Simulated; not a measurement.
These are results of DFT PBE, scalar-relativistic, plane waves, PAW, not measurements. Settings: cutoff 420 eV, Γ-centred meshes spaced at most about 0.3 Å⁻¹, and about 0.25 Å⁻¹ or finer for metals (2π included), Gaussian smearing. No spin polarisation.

Temperature and zero-point effects are left out.

Two relaxed structures of Zn₂O:

A.

```
Zn O
1.0
     3.16918    0.00000    0.00000
    -1.58459    2.74459    0.00000
     0.00000    0.00000    9.57048
Zn O
4 2
Direct
  0.33333 0.66667 0.27328
  0.66667 0.33333 0.56788
  0.00000 0.00000 0.98741
  0.33333 0.66667 0.79113
  0.00000 0.00000 0.19188
  0.33333 0.66667 0.47742
```

B.

```
Zn O
1.0
     3.02146    0.00000    0.00000
    -1.51073    2.61666    0.00000
     0.00000    0.00000    4.62653
Zn O
2 1
Direct
  0.66667 0.33333 0.71783
  0.33333 0.66667 0.28217
  0.00000 0.00000 0.00000
```

Task: Which form is favoured at zero pressure, and by what margin per atom?

Result: A is lower, by 75 meV/atom. A has space group P3m1 (No. 156), 13.9 Å³/atom and no gap on its mesh; B has the anti-cadmium iodide type, space group P-3m1 (No. 164), 12.2 Å³/atom and no gap. Counting O atoms around Zn (those within 1.25 times the shortest such distance or 1.15 times the sum of covalent radii, 1.27 where that leaves under three; the shortest distance is added where it exceeds 1.18 times the sum of covalent radii; a slash parts the counts of unlike sites), A has Zn 1/1 from 3.0 Å/3/4 and B has Zn 3. The lower one is the more open, so pressure narrows the difference. In A, Zn on its first site has 4 O at 1.95–1.99 Å and 12 Zn at 3.17–3.36 Å; Zn on its second site is surrounded by 3 O at 2.02 Å, 3 Zn at 2.81 Å and 6 Zn at 3.17 Å; O on its first site has 4 Zn at 1.96–1.99 Å; 3 more sites not described. In B, Zn is surrounded by 3 O at 2.18 Å, 3 Zn at 2.67 Å and 9 Zn at 3.02–3.14 Å; O is surrounded by 6 Zn at 2.18 Å. Both come from invented guesses.

Cells relaxed within their symmetry can be saddle points.
